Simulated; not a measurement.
**Notes on In2HgSe4**

```xyz
7
Lattice="0.0000 5.8648 0.0000 5.8648 0.0000 0.0000 2.9324 2.9324 -5.8638" Properties=species:S:1:pos:R:3 pbc="T T T"
In    2.9324    5.8648   -2.9319
Hg    0.0000    0.0000    0.0000
Se    4.5159    4.2813   -4.2806
Se    1.3489    4.2813   -1.5832
Se    7.2137    7.4483   -4.2806
Se    4.5159    1.5835   -1.5832
In    2.9324    2.9324    0.0000
```

Method: r2SCAN, no spin polarisation; PAW, plane waves to 500 eV, 5×5×5 Γ-centred mesh, fermi-dirac occupations (width 0.0159 eV), atoms fixed.

- Forces: The largest is on Se3 (and as large on other atoms): 0.48 eV/Å, components (0.29, 0.28, 0.25). It makes 69° with the line to a nearest neighbour, In7 at 2.61 Å.
- Electronic structure: The gap is 1.04 eV, direct at the points sampled. A semilocal functional usually gives too small a gap.
- Stress: The pressure is 1.2 GPa (compression positive), so with the atoms held at these fractions the cell would first expand.
- Band edges: Within 0.7 eV of the edges, the states project mainly on Se p (89 %) below the gap and on Se p (38 %), In s (30 %) and Hg s (15 %) above it.

Origin: a known structure type with other elements, at an estimated volume, so it need not be a known compound. Caveats: no spin-orbit coupling, which can shift this gap by tenths of an eV.

The run behind this (7 atoms in its input) took 3.6 min (wall time) on one thread (processor not recorded). The program was a development build.
